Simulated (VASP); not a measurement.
# ZnAu, density of states at the Fermi level: which settings are enough?

ZnAu, Pm-3m (no. 221), 2 atoms in the cell. LDA, density of states on a second, denser mesh; PAW potentials Au, Zn (LDA set). VASP 6.6.1.

Wanted: states at the Fermi level within 5 %; Fermi level on the dense mesh within 0.02 eV.

POSCAR:
```
ZnAu
1.0
    3.1470000000      0.0000000000      0.0000000000
    0.0000000000      3.1470000000      0.0000000000
    0.0000000000      0.0000000000      3.1470000000
Au Zn
1 1
Direct
    0.0000000000      0.0000000000      0.0000000000
    0.5000000000      0.5000000000      0.5000000000
```

The series start from KSPACING_OPT: 0.14; k mesh: 8 × 8 × 8; Cutoff ENCUT (eV): 400; NEDOS: 3001; KPOINTS_OPT_MODE: 1. Each series keeps the choices made before it, and each single choice may use up half of a tolerance.

## KSPACING_OPT

| KSPACING_OPT | States at the Fermi level (states/eV/atom) | Fermi level on the dense mesh (eV) | Time (s) |
|---|---|---|---|
| 0.4 | 0.3042 | 6.896 | 5.2 |
| 0.28 | 0.2581 | 6.846 | 6.9 |
| 0.2 | 0.2486 | 6.870 | 8.2 |
| 0.14 | 0.2458 | 6.880 | 11 |
| 0.1 | 0.247 | 6.880 | 22 |
| 0.075 | 0.2424 | 6.881 | 39 |
| 0.06 (reference) | 0.2426 | 6.881 | 71 |

Chosen: 0.14, the loosest value from which every tighter one stays within half of the tolerance.

## k mesh

| k mesh | States at the Fermi level (states/eV/atom) | Fermi level on the dense mesh (eV) | Time (s) |
|---|---|---|---|
| 4 × 4 × 4 | 0.2459 | 6.879 | 8.5 |
| 5 × 5 × 5 | 0.2457 | 6.878 | 8.6 |
| 6 × 6 × 6 | 0.2459 | 6.880 | 9.4 |
| 8 × 8 × 8 | 0.2458 | 6.880 | 11 |
| 10 × 10 × 10 | 0.2458 | 6.881 | 13 |
| 12 × 12 × 12 (reference) | 0.2458 | 6.881 | 15 |

Chosen: 4 × 4 × 4.

## Cutoff ENCUT (eV)

| Cutoff ENCUT (eV) | States at the Fermi level (states/eV/atom) | Fermi level on the dense mesh (eV) | Time (s) |
|---|---|---|---|
| 250 | 0.2459 | 6.878 | 3.4 |
| 300 | 0.246 | 6.882 | 4.9 |
| 350 | 0.2459 | 6.880 | 5.9 |
| 400 | 0.2459 | 6.879 | 8.5 |
| 500 | 0.2458 | 6.879 | 8.9 |
| 600 | 0.2458 | 6.879 | 14 |
| 750 (reference) | 0.2458 | 6.879 | 15 |

Chosen: 250.

## NEDOS

| NEDOS | States at the Fermi level (states/eV/atom) | Fermi level on the dense mesh (eV) | Time (s) |
|---|---|---|---|
| 301 | 0.2467 | 6.878 | 3.3 |
| 1001 | 0.2459 | 6.878 | 3.3 |
| 3001 | 0.2459 | 6.878 | 3.4 |
| 9001 (reference) | 0.2459 | 6.878 | 3.5 |

Chosen: 301.

## KPOINTS_OPT_MODE

| KPOINTS_OPT_MODE | States at the Fermi level (states/eV/atom) | Fermi level on the dense mesh (eV) | Time (s) |
|---|---|---|---|
| 1 | 0.2467 | 6.878 | 3.3 |
| 2 | 0.2467 | 6.878 | 5.5 |

Chosen: 1; no other choice that stays within half of the tolerance saves 30 % of the time.

## All choices together

| Input | States at the Fermi level (states/eV/atom) | Fermi level on the dense mesh (eV) |
|---|---|---|
| program defaults, k points 0.5 per Å apart (naive) | 0.765 | 7.401 |
| chosen settings | 0.2467 | 6.878 |
| reference settings throughout | 0.2426 | 6.882 |

The tolerance is met.

## The input

INCAR:
```
ALGO     = Normal         # electronic algorithm
EDIFF    = 1E-6           # SCF threshold, eV
ENCUT    = 250            # plane-wave cutoff, eV
GGA      = CA             # functional
ISMEAR   = -5             # smearing method
KPAR     = 2            
KPOINTS_OPT_MODE= 1            
KSPACING_OPT= 0.14         
LASPH    = True           # aspherical terms in the spheres
LCHARG   = False          # write CHGCAR
LMAXMIX  = 4              # l up to which the mixer works
LREAL    = False          # projectors in reciprocal space
LWAVE    = False          # write WAVECAR
NBANDS   = 20             # bands
NEDOS    = 301            # points of the DOS
NELM     = 120            # most SCF steps
PREC     = Accurate       # precision mode
SIGMA    = 0.05           # smearing width, eV
```

KPOINTS:
```
Automatic mesh
0
Gamma
  4 4 4
  0 0 0
```

Commands:
```
cat potpaw_LDA.64/Au/POTCAR potpaw_LDA.64/Zn/POTCAR > POTCAR
mpirun -np 2 vasp_std > vasp.out
```

The chosen input took VASP 6.6.1 3.3 s on 2 cores (AMD EPYC 9R45 (Zen 5)), a shared host.

## An input that fails: no diagonalisation on the second mesh

It runs to its end, but against the unchanged starting input it is off by 177 % in the states at the Fermi level, 25.418 eV in the Fermi level on the dense mesh.

Changes against the starting input:
```
- KPOINTS_OPT_MODE = 1
+ KPOINTS_OPT_MODE = 0
```
